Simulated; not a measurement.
Level of theory: DFT PBE, scalar-relativistic, plane waves, PAW. Several structures of Te3O were relaxed, and the powder pattern of one of them was computed from 10° to 70° in 2θ (λ = 1.5406 Å; lines under 1 % are left out).

Cu Kα1 powder pattern (kinematic, no thermal factors).
| 2θ (°) | relative intensity |
| --- | --- |
| 11.52 | 1 |
| 19.95 | 20 |
| 21.37 | 11 |
| 23.16 | 4 |
| 24.72 | 77 |
| 27.49 | 100 |
| 28.08 | 78 |
| 33.23 | 7 |
| 34.20 | 11 |
| 35.05 | 44 |
| 35.08 | 6 |
| 36.24 | 2 |
| 37.30 | 52 |
| 37.53 | 1 |
| 39.70 | 61 |
| 40.30 | 15 |
| 40.55 | 3 |
| 43.52 | 9 |
| 43.59 | 8 |
| 43.65 | 6 |
| 44.21 | 16 |
| 45.11 | 43 |
| 47.15 | 1 |
| 47.34 | 1 |
| 49.48 | 17 |
| 49.66 | 2 |
| 49.69 | 3 |
| 50.70 | 4 |
| 52.25 | 10 |
| 52.31 | 9 |
| 52.85 | 19 |
| 55.13 | 6 |
| 55.62 | 2 |
| 56.74 | 13 |
| 57.70 | 3 |
| 58.05 | 7 |
| 58.63 | 6 |
| 60.25 | 1 |
| 60.43 | 10 |
| 60.76 | 2 |
| 61.33 | 1 |
| 61.72 | 8 |
| 62.69 | 8 |
| 62.82 | 11 |
| 64.48 | 14 |
| 65.40 | 10 |
| 66.62 | 1 |
| 67.36 | 2 |
| 67.45 | 1 |
| 67.58 | 2 |
| 67.62 | 15 |
| 68.46 | 12 |
| 68.84 | 11 |
| 69.77 | 5 |

Question: Which structure gives it?
A.

```
Te O
1.0
     7.79039    0.00000    0.00000
     0.00000    2.15753    3.48177
     0.00000   -2.15753    3.48177
Te O
3 1
Cartesian
  1.7637 0.0000 6.8719
  6.0267 0.0000 6.8719
  3.8952 0.0000 4.8497
  0.0000 0.0000 5.8137
```

B.

```
Te O
1.0
     3.90210    0.00000    0.00000
     0.00000    3.90210    0.00000
     0.00000    0.00000   13.89711
Te O
6 2
Direct
  0.50000 0.00000 0.53867
  0.00000 0.50000 0.79161
  0.50000 0.00000 0.90612
  0.00000 0.50000 0.09388
  0.50000 0.00000 0.20839
  0.00000 0.50000 0.46133
  0.50000 0.50000 0.00000
  0.00000 0.00000 0.00000
```

C.

```
Te O
1.0
     4.50738    0.00000    0.00000
     0.00000    3.24244    0.00000
    -1.28186    0.00000    7.67448
Te O
3 1
Direct
  0.02844 0.50000 0.03800
  0.26101 0.50000 0.68022
  0.77537 0.50000 0.38154
  0.46021 0.50000 0.11516
```

D.

```
Te O
1.0
     3.72353    2.14978    5.03174
    -3.72353    2.14978    5.03174
     0.00000   -4.29956    5.03174
Te O
6 2
Direct
  0.75292 0.99217 0.41429
  0.41429 0.75292 0.99217
  0.99217 0.41429 0.75292
  0.24708 0.00783 0.58571
  0.58571 0.24708 0.00783
  0.00783 0.58571 0.24708
  0.75403 0.75403 0.75403
  0.24597 0.24597 0.24597
```

Answer: C. Its strongest line, at 2θ = 27.49°, has d = λ/(2 sin θ) = 3.242 Å and is the (0 1 0) reflection of the conventional Pm cell with a = 4.507 Å, b = 3.242 Å, c = 7.781 Å, β = 99.5°. The others have their strongest lines at 33.5° (A); 29.9° (B); 29.8° (D).

The cells needn't be stable.
